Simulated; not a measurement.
# Ta started on a B site in zincblende BN, 64 atoms, charge 0

All numbers come from an electronic-structure code (PAW, plane waves, no spin–orbit coupling) at the single k point (¼, ¼, ¼) without its symmetry partners. The atoms were relaxed with PBEsol in a fixed cell; other functionals are single points on those atoms unless said otherwise. The valence top and gap of the host come from its small cell on a dense mesh, with the band extrema sought between the mesh points, lined up by the mean potential, PBEsol gap 4.30 eV, HSE06 gap 5.80 eV, r²SCAN gap 5.01 eV.

Cell: a = 7.212 Å, b = 7.212 Å, c = 7.212 Å, α = 90.00°, β = 90.00°, γ = 90.00°.

Nearest atoms after relaxation, from the placed atom (for vacancies from the middle of the vacant sites): N at 1.82 Å, N at 1.84 Å, N at 1.97 Å, N at 1.97 Å, B at 2.45 Å, B at 2.45 Å, B at 2.47 Å, B at 2.47 Å.

Chemical potentials μ are those of reference phases of the elements at zero temperature by the same functional (the usual solids, diamond for C, grey Sn, and the molecules H2, N2, O2, F2, Cl2, Br2 and S8).

| functional | E(defect) − E(host) − Σ nμ + q·E_VBM (eV) | monopole (eV) | alignment (eV) | formation energy at E_F = VBM (eV) | moment (μB) | wall time, shared host |
| --- | --- | --- | --- | --- | --- | --- |
| PBEsol | 12.26 | 0.00 | 0.00 | 12.26 | 0 (no spin) | 24 s on 7 threads of Neoverse-V2 (relaxation) |

(1) Estimate the formation energy and moment that HSE06 gives on these atoms.

HSE06 one-electron levels near the gap (the ten most localised at most), from the host's valence top:

```csv
level (eV),spin,filling,atoms sharing it,element of the atom with most weight
-0.21,both,2.00,40.1,spread
-0.09,both,2.00,26.3,spread
4.35,both,2.00,4.1,Ta
6.04,both,0.00,4.2,Ta
```

r²SCAN one-electron levels near the gap (the ten most localised at most), from the host's valence top:

| level (eV) | spin | filling | atoms sharing it | element of the atom with most weight |
| --- | --- | --- | --- | --- |
| -0.18 | both | 2.00 | 39.9 | spread |
| -0.06 | both | 2.00 | 25.0 | spread |
| 4.23 | both | 2.00 | 4.3 | Ta |
| 4.98 | both | 0.00 | 3.5 | Ta |

All elements are taken at their own reference at once; growth conditions shift these energies, within the limits that competing phases set.

The runs had no spin; a d shell or close levels can favour a state with a moment.

One k point and a cell of this size can leave errors of several tenths of an eV in such numbers.

Results:

(1) 12.66 eV at E_F = VBM, moment 0 (no spin). r²SCAN gives 12.85 eV.
